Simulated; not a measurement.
# Hf₇Cl: start and end of a relaxation

The cell of Hf₇Cl is invented: random cell by space group and Wyckoff sites (P4/mmm, No. 123). Lengths were set from tabulated atomic sizes, so they are only a guess.

start.cif

```cif
data_structure
_symmetry_space_group_name_H-M 'P4/mmm'
_symmetry_Int_Tables_number 123
_cell_length_a 6.1074
_cell_length_b 6.1074
_cell_length_c 4.5602
_cell_angle_alpha 90.000
_cell_angle_beta 90.000
_cell_angle_gamma 90.000
_cell_volume 170.09
loop_
_atom_site_label
_atom_site_type_symbol
_atom_site_symmetry_multiplicity
_atom_site_Wyckoff_symbol
_atom_site_fract_x
_atom_site_fract_y
_atom_site_fract_z
_atom_site_occupancy
Hf1 Hf 2 e 0.00000 0.50000 0.50000 1
Hf2 Hf 4 j 0.68559 0.68559 0.00000 1
Hf3 Hf 1 d 0.50000 0.50000 0.50000 1
Cl1 Cl 1 b 0.00000 0.00000 0.50000 1
```

Theory: DFT PBE, scalar-relativistic, plane waves, PAW. Cutoff 420 eV, Gaussian smearing, Γ-centred meshes. Cell and atoms relax first on a coarse mesh, the cell is then made exact in the group found at 0.06 to 0.08 Å, and last on a converged mesh; the steps can't lower the symmetry of their start. No spin polarisation.

end.cif

```cif
data_structure
_symmetry_space_group_name_H-M 'P4/mmm'
_symmetry_Int_Tables_number 123
_cell_length_a 6.4808
_cell_length_b 6.4808
_cell_length_c 4.2348
_cell_angle_alpha 90.000
_cell_angle_beta 90.000
_cell_angle_gamma 90.000
_cell_volume 177.87
loop_
_atom_site_label
_atom_site_type_symbol
_atom_site_symmetry_multiplicity
_atom_site_Wyckoff_symbol
_atom_site_fract_x
_atom_site_fract_y
_atom_site_fract_z
_atom_site_occupancy
Hf1 Hf 2 e 0.00000 0.50000 0.50000 1
Hf2 Hf 4 j 0.74301 0.74301 0.00000 1
Hf3 Hf 1 d 0.50000 0.50000 0.50000 1
Cl1 Cl 1 b 0.00000 0.00000 0.50000 1
```

The symmetry stays P4/mmm (No. 123). The volume per atom grows by 4.6 %, from 21.3 to 22.2 Å³. The shortest distance goes from 2.27 Å (Hf–Hf) to 3.07 Å (Hf–Hf). The ratio c/a of the conventional cell changes by a factor of 0.88.

```
Volume per atom                          : 22.23 Å³
Density                                  : 12.00 g/cm³
Energy over the elements                 : +0.11 eV/atom
Gap on the 6×6×8 mesh of the 8-atom cell : 0 eV (a metal)
```

Formation energies are uncorrected and refer to the elements' standard structures at the same level (Cl₂ as a molecule). A positive value: parting into the elements would lower its energy.

The last run used Gaussian smearing of 0.10 eV. These runs have no spin–orbit coupling, which can matter for Hf. The cell is a metal run without spin; a magnetic state may lie lower. A structure relaxed within its symmetry needn't be a true minimum. Another cell of the same search, in P-6m2, lies 273 meV/atom lower, so this cell isn't the stable form at this level.

Run times: 3 of the runs behind this (PBE cell relaxation; inputs of 8 atoms) took 37 s to 2.1 min of wall time each, on one thread of AMD EPYC 9R45 (Zen 5). Launch command: `dft run input.yaml --threads 1 --pin off --max-ram 2560MiB --backend cpu --events-out ev --progress --plain --runs-dir out`. The hosts were shared, so the times are rough. The program was a development build.
